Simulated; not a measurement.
**Notes on K2PdCl4**

```xyz
7
Lattice="7.1722 0.0000 0.0000 0.0000 7.1722 0.0000 0.0000 0.0000 4.1713" Properties=species:S:1:pos:R:3 pbc="T T T"
Cl    1.6728    1.6728    0.0000
Cl    5.4994    1.6728    0.0000
Cl    5.4994    5.4994    0.0000
Cl    1.6728    5.4994    0.0000
Pd    0.0000    0.0000    0.0000
K     3.5861    0.0000    2.0856
K     0.0000    3.5861    2.0856
```

Level: r2SCAN, no spin polarisation; 500 eV; 4×4×6 Γ-centred mesh; fermi-dirac occupations (width 0.1 eV); the program, fixed geometry.

Question: Which atom feels the largest force, and which way?

Answer: The largest is on Cl3 (and as large on other atoms): 0.46 eV/Å, components (0.32, 0.32, 0.00). It makes 0° with the line to a nearest neighbour, Pd5 at 2.37 Å, pointing towards it.

Question: What do density and ELF say about some of the short contacts?

Answer: Cl–Pd at 2.37 Å: least valence density 0.54 e/Å³ and ELF 0.23 there. K–Cl at 3.29 Å: least valence density 0.06 e/Å³ and ELF 0.03 there, a closed-shell (ionic or weak) contact. These are pseudo-fields; inside the PAW spheres they differ from the all-electron ones.

Question: What is the formation energy?

Answer: -1.61 eV an atom against the elements' usual phases (free molecules for gases, crystals otherwise, with no correction for O₂ or N₂), so it is bound against them; other compounds may still compete. Relaxing would lower it.

Question: Is there a gap, and of what kind?

Answer: The gap is 1.55 eV, indirect (the least direct gap found is 1.66 eV).

Question: Which element gives electrons and which takes them?

Answer: Bader charges in e: K +0.88, Pd +0.64, Cl -0.60. In the mean K gives up most and Cl takes most.

Question: What does the stress say?

Answer: The pressure is -1.6 GPa (compression positive), so with the atoms held at these fractions the cell would first shrink. The principal stresses -2.1, -2.1, -0.7 GPa differ, so its shape would change too.

Question: What is the character of the valence top and the conduction bottom?

Answer: Within 0.7 eV of the edges, the states project mainly on Pd d (66 %) and Cl p (32 %) below the gap and on Cl p (50 %) and Pd d (46 %) above it.

Origin: a known structure type with other elements, at an estimated volume, so it need not be a known compound. Caveats: the exchange-correlation potential is rough where the density is thin.

Timing: the run behind this (7 atoms in its input) took 49 s (wall time) on one thread (processor not recorded). The program was a development build.
